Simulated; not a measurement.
Set up this calculation, as the native input.

```
Task                : relaxation of cell and atoms
Functional          : LDA
Potentials or basis : built-in PAW
Cutoff              : 420 eV (not typed: the program's choice for these potentials)
k mesh              : 5 × 5 × 5
Occupations         : fermi-dirac, width 0.05 eV
Spin                : no spin polarisation
```

Crystal: Li3Zn.

```
CELL_PARAMETERS angstrom
4.05496 0.00000 0.00000
0.00000 4.05496 0.00000
0.00000 0.00000 4.05496
ATOMIC_POSITIONS crystal
Li 0.50000 0.00000 0.00000
Li 0.00000 0.50000 0.00000
Li 0.00000 0.00000 0.50000
Zn 0.50000 0.50000 0.50000
```

The cell was built by a generator and needn't be a form met in nature.

These files were run (other wordings do the same):

input.yaml

```yaml
crystal:
  lattice:
    - [4.05496, 0.0, 0.0]
    - [0.0, 4.05496, 0.0]
    - [0.0, 0.0, 4.05496]
  atoms:
    - { symbol: Li, position: [0.5, 0.0, 0.0] }
    - { symbol: Li, position: [0.0, 0.5, 0.0] }
    - { symbol: Li, position: [0.0, 0.0, 0.5] }
    - { symbol: Zn, position: [0.5, 0.5, 0.5] }
hamiltonian:
  xc: lda
  pseudopotentials: { kind: paw }
kpoints:
  mp_grid: { grid: [5, 5, 5] }
scf:
  occupations: { method: fermi_dirac, width: 0.05 }
output:
  forces: true
  stress: true
  eigenvalues: true
relax:
  f_tol: 0.01
  max_steps: 40
  cell: { stress_tol: 0.05 }
```

Potentials or basis: built-in PAW.

The run is started by

```bash
$ dft run input.yaml --threads 2 --pin off --max-ram 5632MiB --backend cpu --events-out ev --progress --plain --runs-dir out
```

Results of the run:

```
Relaxed volume                         : 15.12 Å³/atom
Relaxed cell                           : a = 3.925 Å, b = 3.925 Å, c = 3.925 Å, α = 90.00°, β = 90.00°, γ = 90.00°
Space group after relaxing (to 0.05 Å) : Pm-3m (No. 221)
Energy gained by relaxing              : 11.1 meV/atom
Ionic steps                            : 4
Pressure after relaxing                : 0.0 GPa
Band gap on the k mesh                 : none (metal or under the smearing width)
```

Caveat: the plane-wave basis is chosen anew once the cell has moved, so the energies of steps on either side of that aren't comparable; the PAW data sets come from PBE, with cores solved anew for the run's functional, which leaves a small shift of forces and pressure.

Wall time 2.1 s on 2 threads of Arm Neoverse V1, on a shared host, peak memory 0.3 GiB.
